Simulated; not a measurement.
# CsHg: zone-centre modes

Method: DFT PBE, scalar-relativistic, plane waves, PAW. Cutoff 420 eV, 12×12×12 k-points (Γ-centred), Fermi-Dirac smearing of 0.15 eV. No spin polarisation. Phonons by linear response, acoustic sum rule imposed.

Equilibrium structure at this level:
```
Cs Hg
1.0
     0.00000    3.93162    3.93162
     3.93162    0.00000    3.93162
     3.93162    3.93162    0.00000
Cs Hg
1 1
Direct
  0.50000 0.50000 0.50000
  0.00000 0.00000 0.00000
```

The structure comes from a generated guess, relaxed at this level; another structure or a mixture of phases may lie lower. In a metal, frequencies depend on the k mesh and the smearing, soft modes most. Spin–orbit coupling is left out, which matters for heavy elements.

Question: Is this structure stable against zone-centre distortions?

Answer: Yes, at Γ: no optical mode is imaginary. Strains and other wave vectors aren't tested by this run.

Question: List the optical modes at Γ (i marks imaginary ones).

Answer:
```
frequency (cm⁻¹)  degeneracy
              45           3
```

The PBE phonon run behind this took 2 min (wall time) on one thread of Arm Neoverse V1, with a peak memory of 1.5 GiB. Command: `dft run input.yaml --threads 1 --pin off --max-ram 2048MiB --backend cpu --events-out ev --progress --plain --runs-dir out`. The host was shared with other jobs. The program was a development build.
